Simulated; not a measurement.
A relaxed cell of Hf₃TiO₈ is given with its symmetry left out. The cell was found from a structure generator's guess, not taken from experiment.

Level of theory: DFT PBE, scalar-relativistic, plane waves, PAW. Cutoff 420 eV, Γ-centred mesh, Gaussian smearing, no spin polarisation.

```
Hf Ti O
1.0
     3.56276    0.00000    0.00000
     0.00000    3.56276    0.00000
     0.00000    0.00000   10.07634
Hf Ti O
3 1 8
Direct
  0.50000 0.50000 0.24571
  0.00000 0.00000 0.50000
  0.50000 0.50000 0.75429
  0.00000 0.00000 0.00000
  0.50000 0.00000 0.11935
  0.00000 0.50000 0.37301
  0.50000 0.00000 0.62699
  0.00000 0.50000 0.88065
  0.50000 0.00000 0.37301
  0.00000 0.50000 0.62699
  0.50000 0.00000 0.88065
  0.00000 0.50000 0.11935
```

The zero of energy is the elements' standard structures at the same level (O₂ as a molecule); no fitted shifts are applied.

**Question.** What space group does it have?

**Answer.** P4/mmm (No. 123), with Hf and Ti ordered on fluorite sites. Conventional cell: a = 3.563 Å, c = 10.076 Å. Hf on a site of symmetry 4mm is surrounded by 8 O at 2.19–2.20 Å and 4 Ti at 3.53 Å; around Hf on a site of symmetry 4/mmm lie 8 O at 2.19 Å; around Ti lie 8 O at 2.15 Å and 8 Hf at 3.53 Å; O on its first site has 2 Ti at 2.15 Å, 2 Hf at 2.19 Å and 6 O at 2.41–2.56 Å; 1 more site not described.

**Question.** What is its formation energy per atom?

**Answer.** −3.189 eV/atom. It lies below the elements, which doesn't yet make it stable against other compounds or structures.

**Question.** Is it a metal?

**Answer.** No, the gap on the 8×8×4 mesh is 1.40 eV.

The last run used an 8×8×4 mesh (in the run's order of axes) for its 12-atom cell and Gaussian smearing of 0.02 eV. Spin–orbit coupling, which can matter for Hf, is left out. Kohn–Sham gaps at this level usually fall short of measured ones. Symmetry constrained the relaxation, so the result can be a saddle point.

Wall-clock times with 12 atoms in the input, where recorded: PBE single point, 73 s; PBE cell relaxation (2 runs), 1.8 to 7.3 min each. They ran on one thread of Intel Xeon at 2.7 GHz. Launch command: `dft run input.yaml --threads 1 --pin off --max-ram 2560MiB --backend cpu --events-out ev --progress --plain --runs-dir out`. The times give a sense of scale, and aren't a controlled comparison. The hosts were shared, so the times are rough. The program was a development build.
